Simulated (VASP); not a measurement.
# MgTe in VASP: relaxing the cell with several functionals

Aim: the equilibrium cell of MgTe built on the rocksalt prototype with PBE, PBEsol and LDA. This is a trial cell built on a prototype, not taken from a measured structure, and it needn't be the compound's ground state.

Program: VASP 6.6.1. PAW datasets, plane waves, zero pressure. Simulation only: spin-unpolarised, and no claim that this is the phase found in nature.

## (1) The structure to begin with

The symmetry is Fm-3m (No. 225, cubic); a = 5.818 Å in the conventional setting, 24.62 Å³ an atom. Mg has 6 Te at 2.91 Å; Te has 6 Mg at 2.91 Å.

The structure in full:

```cif
data_structure
_symmetry_space_group_name_H-M 'Fm-3m'
_symmetry_Int_Tables_number 225
_cell_length_a 5.8184
_cell_length_b 5.8184
_cell_length_c 5.8184
_cell_angle_alpha 90.000
_cell_angle_beta 90.000
_cell_angle_gamma 90.000
_cell_volume 196.98
loop_
_atom_site_label
_atom_site_type_symbol
_atom_site_symmetry_multiplicity
_atom_site_Wyckoff_symbol
_atom_site_fract_x
_atom_site_fract_y
_atom_site_fract_z
_atom_site_occupancy
Mg1 Mg 4 a 0.00000 0.00000 0.00000 1
Te1 Te 4 b 0.50000 0.00000 0.00000 1
```

## (2) PBE: cell and atoms

File INCAR:

```
ENCUT = 600.000000
SIGMA = 0.020000
EDIFF = 1.00e-07
EDIFFG = -5.00e-03
GGA = PE
PREC = Accurate
IBRION = 2
ISIF = 3
ISMEAR = -1
NBANDS = 11
NELM = 120
NSW = 40
LASPH = .TRUE.
LCHARG = .FALSE.
LWAVE = .FALSE.
LREAL = .FALSE.
```

File KPOINTS:

```
KPOINTS created by Atomic Simulation Environment
0
Gamma
8 8 8
0 0 0
```

File POSCAR:

```
Mg Te
 1.0000000000000000
     0.0000000000000000    2.9092229999999999    2.9092229999999999
     2.9092229999999999    0.0000000000000000    2.9092229999999999
     2.9092229999999999    2.9092229999999999    0.0000000000000000
 Mg  Te
   1   1
Cartesian
  0.0000000000000000  0.0000000000000000  0.0000000000000000
  2.9092229999999999  2.9092229999999999  2.9092229999999999
```

Potentials: the recommended PBE PAW datasets, 8 valence electrons in the neutral cell.

The run is started by

```
$ mpirun -np 1 vasp_std
```

The first run moved the cell so far that it was started again from its end, on a fresh basis. The second run's POSCAR:

```
Mg Te
 1.0000000000000000
     0.0000000000000000    2.9860321007319177    2.9860321007319177
     2.9860321007319177   -0.0000000000000000    2.9860321007319177
     2.9860321007319177    2.9860321007319177   -0.0000000000000000
 Mg  Te
   1   1
Cartesian
  0.0000000000000000  0.0000000000000000  0.0000000000000000
  2.9860321007319177  2.9860321007319177  2.9860321007319177
```

The files below are the second run's.

Standard output, without the iteration lines:

```text
POSCAR found type information on POSCAR MgTe
 POSCAR found :  2 types and       2 ions
 LDA part: xc-table for (Slater+PW92), standard interpolation
 POSCAR, INCAR and KPOINTS ok, starting setup
 FFT: planning ... GRIDC
 FFT: planning ... GRID_SOFT
 FFT: planning ... GRID
 WAVECAR not read
 WARNING: random wavefunctions but no delay for mixing, default for NELMDL
 entering main loop
 curvature:   0.00 expect dE= 0.000E+00 dE for cont linesearch  0.000E+00
 search vector abs. value=  0.141E-05
 reached required accuracy - stopping structural energy minimisation
```

OSZICAR:

```text
N       E                     dE             d eps       ncg     rms          rms(c)
DAV:   1     0.235448758019E+02    0.23545E+02   -0.33770E+03   646   0.628E+02
DAV:   2    -0.484787328477E+01   -0.28393E+02   -0.26890E+02   766   0.889E+01
DAV:   3    -0.646904579033E+01   -0.16212E+01   -0.16169E+01   791   0.220E+01
DAV:   4    -0.648720793957E+01   -0.18162E-01   -0.18161E-01   728   0.280E+00
DAV:   5    -0.648755131013E+01   -0.34337E-03   -0.34337E-03   772   0.386E-01    0.321E+00
DAV:   6    -0.631431551008E+01    0.17324E+00   -0.25158E-01   674   0.177E+00    0.211E+00
DAV:   7    -0.627508738657E+01    0.39228E-01   -0.18631E-01   701   0.160E+00    0.864E-01
DAV:   8    -0.627436063679E+01    0.72675E-03   -0.88555E-03   712   0.462E-01    0.184E-01
DAV:   9    -0.627437831884E+01   -0.17682E-04   -0.29613E-04   727   0.101E-01    0.708E-02
DAV:  10    -0.627438130295E+01   -0.29841E-05   -0.26801E-05   716   0.259E-02    0.130E-02
DAV:  11    -0.627438223519E+01   -0.93224E-06   -0.38673E-06   745   0.106E-02    0.133E-02
DAV:  12    -0.627438159318E+01    0.64201E-06   -0.13106E-07   736   0.214E-03    0.366E-03
DAV:  13    -0.627438152372E+01    0.69458E-07   -0.22891E-07   643   0.170E-03
   1 F= -.62743815E+01 E0= -.62743814E+01  d E =-.627438E+01
```

From OUTCAR:

```text
k-points           NKPTS =     29   k-points in BZ     NKDIM =     29   number of bands    NBANDS=     11

   NELECT =       8.0000    total number of electrons

   dimension x,y,z NGX =    36 NGY =   36 NGZ =   36
   dimension x,y,z NGXF=    72 NGYF=   72 NGZF=   72

  energy-cutoff  :      600.00
  volume of cell :       53.25
      direct lattice vectors                 reciprocal lattice vectors
     0.000000000  2.986032101  2.986032101    -0.167446291  0.167446291  0.167446291
     2.986032101  0.000000000  2.986032101     0.167446291 -0.167446291  0.167446291
     2.986032101  2.986032101  0.000000000     0.167446291  0.167446291 -0.167446291

 k-points in reciprocal lattice and weights: KPOINTS created by Atomic Simulation Env
   0.00000000  0.00000000  0.00000000       0.002
   0.12500000  0.00000000  0.00000000       0.016
   0.25000000  0.00000000  0.00000000       0.016
   0.37500000  0.00000000  0.00000000       0.016
   0.50000000  0.00000000  0.00000000       0.008
   0.12500000  0.12500000  0.00000000       0.012
   0.25000000  0.12500000  0.00000000       0.047
   0.37500000  0.12500000  0.00000000       0.047
[... 21 more k-points ...]

 E-fermi :   4.6555

 k-point     1 :       0.0000    0.0000    0.0000
  band No.  band energies     occupation
      1      -6.9130      2.00000
      2       4.4335      1.99997
      3       4.4335      1.99997
      4       4.4335      1.99997
      5       6.5351      0.00000
      6      10.4450      0.00000
      7      10.4450      0.00000
      8      10.4450      0.00000
      9      12.6342      0.00000
     10      12.6342      0.00000
     11      12.7239      0.00000

 k-point     2 :       0.1250    0.0000    0.0000
  band No.  band energies     occupation
      1      -6.7868      2.00000
      2       3.2270      2.00000
      3       4.3457      2.00000
      4       4.3457      2.00000
      5       7.4308      0.00000
      6      10.2641      0.00000
      7      10.5920      0.00000
      8      10.5920      0.00000
      9      11.3745      0.00000
     10      11.3745      0.00000
     11      12.3345      0.00000

 k-point     3 :       0.2500    0.0000    0.0000
  band No.  band energies     occupation
      1      -6.4434      2.00000
      2       1.5137      2.00000
      3       4.1583      2.00000
      4       4.1583      2.00000
      5       7.8392      0.00000
      6       9.7911      0.00000
      7       9.7911      0.00000
      8      10.8421      0.00000
      9      11.8917      0.00000
     10      12.1234      0.00000
     11      12.1234      0.00000

 k-point     4 :       0.3750    0.0000    0.0000
  band No.  band energies     occupation
      1      -6.0203      2.00000
      2       0.1826      2.00000
      3       3.9978      2.00000
      4       3.9978      2.00000
      5       7.6860      0.00000
      6       9.1059      0.00000
      7       9.1059      0.00000
      8      10.6505      0.00000
      9      13.3223      0.00000
     10      13.7482      0.00000
     11      13.7482      0.00000

 k-point     5 :       0.5000    0.0000    0.0000
  band No.  band energies     occupation
      1      -5.8081      2.00000
      2      -0.3426      2.00000
      3       3.9375      2.00000
      4       3.9375      2.00000
      5       7.6047      0.00000
      6       8.8696      0.00000
      7       8.8696      0.00000
      8      10.4520      0.00000
      9      14.6411      0.00000
     10      15.5303      0.00000
     11      15.5303      0.00000

 k-point     6 :       0.1250    0.1250    0.0000
  band No.  band energies     occupation
      1      -6.7451      2.00000
      2       3.3019      2.00000
      3       4.0666      2.00000
      4       4.0666      2.00000
      5       7.8235      0.00000
      6       9.6001      0.00000
      7      10.0438      0.00000
      8      11.0889      0.00000
      9      11.0889      0.00000
     10      12.8440      0.00000
     11      13.1580      0.00000

[... the tables of k-points 7 to 29 left out ...]

  Total        0.0044151      0.0044151      0.0044151      0.0000000     -0.0000000      0.0000000
  in kB        0.1328437      0.1328437      0.1328437      0.0000000     -0.0000000      0.0000000
  external PRESSURE =       0.1328437 kB  Pullay stress =       0.0000000 kB

 POSITION                                       TOTAL-FORCE (eV/Angst)
 -----------------------------------------------------------------------------------
      0.00000      0.00000      0.00000        -0.000000      0.000000     -0.000000
      2.98603      2.98603      2.98603         0.000000     -0.000000      0.000000
 -----------------------------------------------------------------------------------
    total drift:                                0.000000      0.000000      0.000000

  FREE ENERGIE OF THE ION-ELECTRON SYSTEM (eV)
  ---------------------------------------------------
  free  energy   TOTEN  =        -6.2743815237 eV

  energy  without entropy=       -6.2743813227  energy(sigma->0) =       -6.27438142
```

CONTCAR

```
Mg Te
   1.00000000000000
     0.0000000000000000    2.9860321007319177    2.9860321007319177
     2.9860321007319177    0.0000000000000000    2.9860321007319177
     2.9860321007319177    2.9860321007319177    0.0000000000000000
  Mg              Te
     1     1
Direct
     0.0000000000000000    0.0000000000000000    0.0000000000000000
     0.5000000000000000    0.5000000000000000    0.5000000000000000

  0.00000000E+00  0.00000000E+00  0.00000000E+00
  0.00000000E+00  0.00000000E+00  0.00000000E+00
```

It took 21 s on 1 MPI rank of Intel Xeon Platinum 8488C, shared host; peak memory 0.19 GiB.

|  | before | after | change |
| --- | --- | --- | --- |
| a (Å) | 5.818 | 5.972 | +2.64 % |
| volume (Å³/atom) | 24.622 | 26.625 | +8.13 % |
| shortest distance (Å) | 2.909 | 2.986 | +2.64 % |
| space group | Fm-3m | Fm-3m | same |

## (3) Relaxation with PBEsol

This run has another start. The cell comes from an earlier relaxation with PBE in another program.

INCAR: that of step 2 with these lines changed.

```diff
@@ -4,3 +4,3 @@
 EDIFFG = -5.00e-03
-GGA = PE
+GGA = PS
 PREC = Accurate
```

File KPOINTS:

```
KPOINTS created by Atomic Simulation Environment
0
Gamma
6 6 6
0 0 0
```

File POSCAR:

```
Mg Te
 1.0000000000000000
    -0.0000000000000000    2.9879090732892584    2.9879090732892584
     2.9879090732892584   -0.0000000000000000    2.9879090732892584
     2.9879090732892584    2.9879090732892584    0.0000000000000000
 Mg  Te
   1   1
Cartesian
  0.0000000000000000  0.0000000000000000  0.0000000000000000
  2.9879090732892584  2.9879090732892584  2.9879090732892584
```

The run is started by

```
$ mpirun -np 1 vasp_std
```

The first run moved the cell so far that it was started again from its end, on a fresh basis. The second run's POSCAR:

```
Mg Te
 1.0000000000000000
     0.0000000000000000    2.9539689063755135    2.9539689063755135
     2.9539689063755135    0.0000000000000000    2.9539689063755135
     2.9539689063755135    2.9539689063755135   -0.0000000000000000
 Mg  Te
   1   1
Cartesian
  0.0000000000000000  0.0000000000000000  0.0000000000000000
  2.9539689063755135  2.9539689063755135  2.9539689063755135
```

The files below are the second run's.

Printed to the terminal (iteration lines stand in OSZICAR):

```text
POSCAR found type information on POSCAR MgTe
 POSCAR found :  2 types and       2 ions
 -----------------------------------------------------------------------------
|                                                                             |
|                                                                             |
|     You enforced a specific xc type in the INCAR file but a different       |
|     I HOPE YOU KNOW WHAT YOU ARE DOING!                                     |
|                                                                             |
 -----------------------------------------------------------------------------

 LDA part: xc-table for (Slater+PW92), standard interpolation
 POSCAR, INCAR and KPOINTS ok, starting setup
 FFT: planning ... GRIDC
 FFT: planning ... GRID_SOFT
 FFT: planning ... GRID
 WAVECAR not read
 WARNING: random wavefunctions but no delay for mixing, default for NELMDL
 entering main loop
 curvature:   0.00 expect dE= 0.000E+00 dE for cont linesearch  0.000E+00
 search vector abs. value=  0.642E-07
 reached required accuracy - stopping structural energy minimisation
```

OSZICAR:

```text
N       E                     dE             d eps       ncg     rms          rms(c)
DAV:   1     0.218916996242E+02    0.21892E+02   -0.33942E+03   352   0.635E+02
DAV:   2    -0.558874978531E+01   -0.27480E+02   -0.25355E+02   422   0.869E+01
DAV:   3    -0.709025957377E+01   -0.15015E+01   -0.14958E+01   450   0.213E+01
DAV:   4    -0.710606258705E+01   -0.15803E-01   -0.15800E-01   406   0.258E+00
DAV:   5    -0.710634886684E+01   -0.28628E-03   -0.28628E-03   419   0.350E-01    0.322E+00
DAV:   6    -0.693564393624E+01    0.17070E+00   -0.23408E-01   387   0.170E+00    0.212E+00
DAV:   7    -0.689331621993E+01    0.42328E-01   -0.17230E-01   379   0.151E+00    0.810E-01
DAV:   8    -0.689167052762E+01    0.16457E-02   -0.74350E-03   400   0.434E-01    0.223E-01
DAV:   9    -0.689164104522E+01    0.29482E-04   -0.28214E-04   403   0.101E-01    0.624E-02
DAV:  10    -0.689163926767E+01    0.17775E-05   -0.14447E-05   385   0.195E-02    0.268E-02
DAV:  11    -0.689163896054E+01    0.30713E-06   -0.45309E-06   394   0.985E-03    0.158E-02
DAV:  12    -0.689163866047E+01    0.30008E-06   -0.12830E-07   343   0.225E-03    0.533E-03
DAV:  13    -0.689163851000E+01    0.15046E-06   -0.68899E-08   200   0.107E-03    0.285E-04
DAV:  14    -0.689163851941E+01   -0.94054E-08   -0.40184E-09   185   0.403E-04
   1 F= -.68916385E+01 E0= -.68916384E+01  d E =-.689164E+01
```

From OUTCAR:

```text
k-points           NKPTS =     16   k-points in BZ     NKDIM =     16   number of bands    NBANDS=     11

   NELECT =       8.0000    total number of electrons

   dimension x,y,z NGX =    36 NGY =   36 NGZ =   36
   dimension x,y,z NGXF=    72 NGYF=   72 NGZF=   72

  energy-cutoff  :      600.00
  volume of cell :       51.55
      direct lattice vectors                 reciprocal lattice vectors
     0.000000000  2.953968906  2.953968906    -0.169263799  0.169263799  0.169263799
     2.953968906  0.000000000  2.953968906     0.169263799 -0.169263799  0.169263799
     2.953968906  2.953968906  0.000000000     0.169263799  0.169263799 -0.169263799

 k-points in reciprocal lattice and weights: KPOINTS created by Atomic Simulation Env
   0.00000000  0.00000000  0.00000000       0.005
   0.16666667  0.00000000  0.00000000       0.037
   0.33333333  0.00000000  0.00000000       0.037
   0.50000000  0.00000000  0.00000000       0.019
   0.16666667  0.16666667  0.00000000       0.028
   0.33333333  0.16666667  0.00000000       0.111
   0.50000000  0.16666667  0.00000000       0.111
  -0.33333333  0.16666667  0.00000000       0.111
[... 8 more k-points ...]

 E-fermi :   4.8793

 k-point     1 :       0.0000    0.0000    0.0000
  band No.  band energies     occupation
      1      -6.8981      2.00000
      2       4.6652      1.99996
      3       4.6652      1.99996
      4       4.6652      1.99996
      5       6.9039      0.00000
      6      10.5957      0.00000
      7      10.5957      0.00000
      8      10.5957      0.00000
      9      12.9039      0.00000
     10      12.9039      0.00000
     11      13.0399      0.00000

 k-point     2 :       0.1667    0.0000    0.0000
  band No.  band energies     occupation
      1      -6.6643      2.00000
      2       2.8117      2.00000
      3       4.5057      2.00000
      4       4.5057      2.00000
      5       8.0160      0.00000
      6      10.5845      0.00000
      7      10.6207      0.00000
      8      10.6207      0.00000
      9      11.6376      0.00000
     10      11.6376      0.00000
     11      12.3782      0.00000

 k-point     3 :       0.3333    0.0000    0.0000
  band No.  band energies     occupation
      1      -6.0897      2.00000
      2       0.6308      2.00000
      3       4.2401      2.00000
      4       4.2401      2.00000
      5       7.9273      0.00000
      6       9.5021      0.00000
      7       9.5021      0.00000
      8      11.1468      0.00000
      9      12.9909      0.00000
     10      13.3905      0.00000
     11      13.3905      0.00000

 k-point     4 :       0.5000    0.0000    0.0000
  band No.  band energies     occupation
      1      -5.7120      2.00000
      2      -0.3208      2.00000
      3       4.1271      2.00000
      4       4.1271      2.00000
      5       7.7645      0.00000
      6       9.0774      0.00000
      7       9.0774      0.00000
      8      10.7883      0.00000
      9      15.0113      0.00000
     10      15.7826      0.00000
     11      15.7826      0.00000

 k-point     5 :       0.1667    0.1667    0.0000
  band No.  band energies     occupation
      1      -6.5876      2.00000
      2       2.9834      2.00000
      3       4.0320      2.00000
      4       4.0320      2.00000
      5       8.4162      0.00000
      6       9.2918      0.00000
      7       9.9767      0.00000
      8      11.7293      0.00000
      9      11.7293      0.00000
     10      13.2850      0.00000
     11      13.8303      0.00000

 k-point     6 :       0.3333    0.1667    0.0000
  band No.  band energies     occupation
      1      -6.1237      2.00000
      2       1.3241      2.00000
      3       3.5850      2.00000
      4       3.6664      2.00000
      5       7.7257      0.00000
      6       9.3861      0.00000
      7      10.3768      0.00000
      8      11.1541      0.00000
      9      12.9643      0.00000
     10      14.2097      0.00000
     11      14.3621      0.00000

[... the tables of k-points 7 to 16 left out ...]

  Total        0.0009409      0.0009409      0.0009409      0.0000000      0.0000000      0.0000000
  in kB        0.0292430      0.0292430      0.0292430      0.0000000      0.0000000      0.0000000
  external PRESSURE =       0.0292430 kB  Pullay stress =       0.0000000 kB

 POSITION                                       TOTAL-FORCE (eV/Angst)
 -----------------------------------------------------------------------------------
      0.00000      0.00000      0.00000        -0.000000     -0.000000      0.000000
      2.95397      2.95397      2.95397         0.000000      0.000000     -0.000000
 -----------------------------------------------------------------------------------
    total drift:                                0.000000      0.000000      0.000000

  FREE ENERGIE OF THE ION-ELECTRON SYSTEM (eV)
  ---------------------------------------------------
  free  energy   TOTEN  =        -6.8916385194 eV

  energy  without entropy=       -6.8916382247  energy(sigma->0) =       -6.89163837
```

CONTCAR

```
Mg Te
   1.00000000000000
     0.0000000000000000    2.9539689063755135    2.9539689063755135
     2.9539689063755135    0.0000000000000000    2.9539689063755135
     2.9539689063755135    2.9539689063755135    0.0000000000000000
  Mg              Te
     1     1
Direct
     0.0000000000000000    0.0000000000000000    0.0000000000000000
     0.5000000000000000    0.5000000000000000    0.5000000000000000

  0.00000000E+00  0.00000000E+00  0.00000000E+00
  0.00000000E+00  0.00000000E+00  0.00000000E+00
```

It took 15 s on 1 MPI rank of Intel Xeon Platinum 8488C, shared host; peak memory 0.2 GiB.

```
                       before   after   change
                a (Å)   5.976   5.908  -1.14 %
     volume (Å³/atom)  26.675  25.776  -3.37 %
shortest distance (Å)   2.988   2.954  -1.14 %
          space group   Fm-3m   Fm-3m     same
```

[end of part 1 of 2]
